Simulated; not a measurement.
# Formation energy of YSb

```xyz
2
Lattice="0.0000 3.1047 3.1047 3.1047 0.0000 3.1047 3.1047 3.1047 0.0000" Properties=species:S:1:pos:R:3 pbc="T T T"
Y     3.1047    3.1047    3.1047
Sb    0.0000    0.0000    0.0000
```

The cell comes from a relaxation on PAW files under the same functional, begun from a database entry that needn't be the ground state.

Computed with an electronic-structure code; functional r²SCAN, scalar-relativistic. Settings: a Γ-centred 12×12×12 k mesh, Fermi–Dirac smearing of 0.05 eV, no spin polarisation. Methods: LAPW: all electrons, basis error target 0.5 meV/atom; PAW: frozen-core files, cutoff 500 eV; crystal datasets: all electrons, by PAW datasets that the program makes for each cell.

The elements are taken as Sb A7, Y hcp, each relaxed on PAW files under the same functional and computed by the same method as the compound; zero-point and thermal terms are left out.

Spin–orbit coupling is left out, which matters for the heavy atoms. The PAW files were made under PBE.

What is the formation energy by LAPW, and how far do the other methods lie from it?

-1.418 eV/atom; PAW -0.5 meV/atom; crystal datasets -0.3 meV/atom. The compound is bound against these elements; other compounds of the system weren't compared.

Give the LAPW value for one formula unit in kJ/mol.

-1.418 eV/atom × 2 atoms × 96.485 kJ/(mol·eV) = -273.6 kJ/mol, at zero temperature and without zero-point motion.

Run times: 3 timed runs behind this (inputs of 2 atoms) took 5.6 to 17 s of wall time each, on one thread of Intel Xeon 6975P-C (Granite Rapids). Launch command: `dft run input.yaml --threads 1 --pin off --max-ram 2048MiB --backend cpu --events-out ev --progress --plain --runs-dir out`. The hosts were shared, and the program was a development build.
